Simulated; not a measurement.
**One structure, 3 elements: TiSi, ZrSi, HfSi**

Plane-wave DFT with scalar-relativistic PAW potentials, cutoff 420 eV, Γ-centred meshes chosen by cell and gap, Gaussian smearing with energies taken to zero width. Every cell was relaxed (cell and atoms) in a run of its own, within the symmetry of its start. Functional: PBE.

All members share space group Fm-3m and the same sites; only the element on one set of sites changes (Ti, Zr, Hf). Members needn't be the stable form of their composition. Energies over the elements, where given, are against the elements' standard states in the same functional (H₂, N₂, O₂ and halogens uncorrected, Hg as a solid). The first member:

Space group Fm-3m (No. 225). a = 5.093 Å, b = 5.093 Å, c = 5.093 Å, α = 90.00°, β = 90.00°, γ = 90.00°
```json
{"atom": "Ti", "site": "4a", "symmetry": "m-3m", "x": "0.0000", "y": "0.0000", "z": "0.0000"}
{"atom": "Si", "site": "4b", "symmetry": "m-3m", "x": "0.5000", "y": "0.0000", "z": "0.0000"}
```

```csv
compound,V (Å³/atom),a (Å),energy over elements (eV/atom)
TiSi,16.52,5.093,-0.443
HfSi,19.19,5.355,-0.562
```

Question: Predict the member with Zr.

Answer: V (Å³/atom) 19.64, a (Å) 5.396, energy over elements (eV/atom) -0.705. Interpolating linearly in period between Ti and Hf would give 17.86 Å³/atom (9.1 % too small), with -0.502 eV/atom over the elements. Over the whole series the volume has no steady trend down the group (least for Ti); all are metallic on the mesh; binding against the elements is strongest for Zr. Hf is no larger than Zr here (19.19 against 19.64 Å³/atom), as one expects from the lanthanide contraction and relativistic shrinking of 6s.

Spin-orbit coupling is left out, which matters for the bands of heavy elements.

Cost: 7 timed runs behind this (inputs of 2 atoms) needed 1.4 s to 2.1 min of wall time each (median 16 s), on 1 to 4 threads of Arm Neoverse V1 or Intel Xeon Platinum 8488C (Sapphire Rapids), where recorded. Launch command of the longest: `dft run input.yaml --threads 1 --pin off --max-ram 2560MiB --backend cpu --events-out ev --progress --plain --runs-dir out`. Some hosts were shared, so the times are rough. The program was a development build.
